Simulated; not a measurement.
zincblende-structured ScAs, explained

Computed with an electronic-structure code (plane waves, PAW, 420 eV cutoff): PBEsol, scalar-relativistic, no spin polarisation, 10×10×10 k-mesh, Gaussian smearing of 0.05 eV. The datasets are the program's generated set soft_2.

This is a trial structure; measured cells of the compound in the Crystallography Open Database are in space group Fm-3m (rock salt).

The relaxed structure (symmetry read at 0.01 Å). The structure is cubic, space group F-43m (No. 216). Conventional cell: a = 6.039 Å, b = 6.039 Å, c = 6.039 Å, α = 90.00°, β = 90.00°, γ = 90.00°. Sc (site symmetry -43m) has 4 As at 2.62 Å as nearest neighbours. As (site symmetry -43m) has 4 Sc at 2.62 Å as nearest neighbours. (Shells end 15 % past the nearest neighbour.)

Task: Should it be a metal or an insulator?

Result: Formal charges Sc³⁺, As³⁻ balance and leave closed shells on every ion, so a band insulator is expected, and the gap is 1.48 eV.

Task: What kind of gap is it?

Result: It is direct, 1.48 eV. Within 0.6 eV of the edges the projected states are 68 % As 4p at the top of the valence band and 94 % Sc 3d at the bottom of the conduction band. The valence edge mixes anion p with metal states, so the bond is partly covalent and the gap isn't a plain transfer from As to Sc.

Task: How stiff is it, in energy terms?

Result: B0·V0 = 59.2 GPa × 27.53 Å³ = 10.18 eV/atom sets the scale: near the minimum ΔE ≈ ½ B0 V0 x², with x = V/V0 − 1, and a pressure of 0.6 GPa squeezes the volume by about 1 %. At the ends of the curve: x = −4.0 % predicts 8.1 meV/atom and the run gives 8.7; x = +4.0 % predicts 8.1 meV/atom and the run gives 7.6. The lopsidedness is anharmonic: atoms resist being pushed together more than being pulled apart.

Task: Which Debye temperature follows from the elastic moduli?

Result: K = 59 GPa and G = 5.9 GPa (Hill). With a density of 3.615 g/cm³ (mean mass 59.9 u, 27.53 Å³/atom), K = 59.2 and G = 5.92 GPa from the unrounded constants, v_l = √((K + 4G/3)/ρ) = 4310 m/s and v_t = √(G/ρ) = 1280 m/s. The mean [(1/v_l³ + 2/v_t³)/3]^(−1/3) is 1460 m/s, and θ_D = (ħ/k_B)(6π²/V)^(1/3) v_m ≈ 144 K, with V the volume an atom.

All results together:

* Volume: 27.53 Å³/atom
* Band gap: 1.48 eV
* Smallest direct gap: 1.48 eV
* Formation energy from the elements (0 K, uncorrected): -0.82 eV/atom
* Bulk modulus (Birch–Murnaghan): 59 GPa
* Pressure derivative B0′: 3.8
* Shear modulus (Hill): 5.9 GPa
* Young's modulus: 17.2 GPa
* Poisson's ratio: 0.45
* Elastically stable: yes

Semilocal functionals underestimate band gaps, commonly by a third or more.

Wall times with 2 atoms in the input, where recorded: PBEsol single point (5 runs), 1.8 to 6.1 s each; PBEsol elastic-constant run, 53 s. They ran on 4 threads (processor not recorded). This isn't a like-for-like benchmark. The program was a development build.
